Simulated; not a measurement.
## CsBaRu: from a trial structure to a relaxed crystal

Method: DFT r2SCAN, scalar-relativistic, plane waves, PAW. Cutoff 500 eV, Γ-centred k mesh, Gaussian smearing, no spin polarisation in the final step.

The start puts CsBaRu on the matlockite structure type (P4/nmm, No. 129), with Ba in place of Pb, Cs in place of Cl, Ru in place of F, at a guessed volume.

```xyz
6
Lattice="4.6461 0.0000 0.0000 0.0000 4.6461 0.0000 0.0000 0.0000 8.1765" Properties=species:S:1:pos:R:3 pbc="T T T"
Cs    2.3230    0.0000    5.3025
Cs    0.0000    2.3230    2.8741
Ba    2.3230    0.0000    1.6803
Ba    0.0000    2.3230    6.4963
Ru    0.0000    0.0000    0.0000
Ru    2.3230    2.3230    0.0000
```

Steps on the 4×4×2 mesh (6 atoms). 12 of 15 steps are shown, and the free energy counts from the last. Trial steps that were taken back and renewals of the plane-wave basis can be among the rows.

```tsv
step	ΔF (meV/atom)	V (Å³/atom)	P (GPa)	largest force component (eV/Å)
1	141.7	29.42	2.24	0.915
2	82.5	31.23	2.24	0.107
4	45.5	35.55	0.28	0.053
5	36.1	37.32	0.26	0.066
6	28.3	38.91	0.26	0.108
7	19.7	40.15	0.00	0.050
9	14.8	39.81	-0.10	0.071
10	14.6	39.89	0.00	0.002
11	7.6	39.89	0.25	0.002
12	3.0	41.11	0.10	0.026
14	0.3	41.95	0.02	0.004
15	0.0	41.95	0.02	0.004
```

A final relaxation ran on a 8×8×4 mesh. The relaxed crystal, P4/nmm (No. 129):

```
Cs Ba Ru
1.0
     4.66967    0.00000    0.00000
     0.00000    4.66967    0.00000
     0.00000    0.00000   11.35753
Cs Ba Ru
2 2 2
Direct
  0.50000 0.00000 0.70152
  0.00000 0.50000 0.29848
  0.50000 0.00000 0.13556
  0.00000 0.50000 0.86444
  0.00000 0.00000 0.00000
  0.50000 0.50000 0.00000
```

```yaml
Volume_per_atom: 41.28 Å³
Density: 4.98 g/cm³
Energy_over_the_elements: 0.78 eV/atom
Gap_on_the_8×8×4_mesh: 0 eV (a metal)
```

Energies over the elements count from the elements' standard structures at the same level, with no empirical corrections.

The final run used a 8×8×4 mesh on its 6-atom cell and 0.10 eV smearing. The k mesh leaves about 4 meV/atom of noise in metals.

Symmetry constrained the relaxation, so the result can be a saddle point.

Cost: 3 runs of about 14 core-minutes in all, on Arm Neoverse V2 (shared hosts).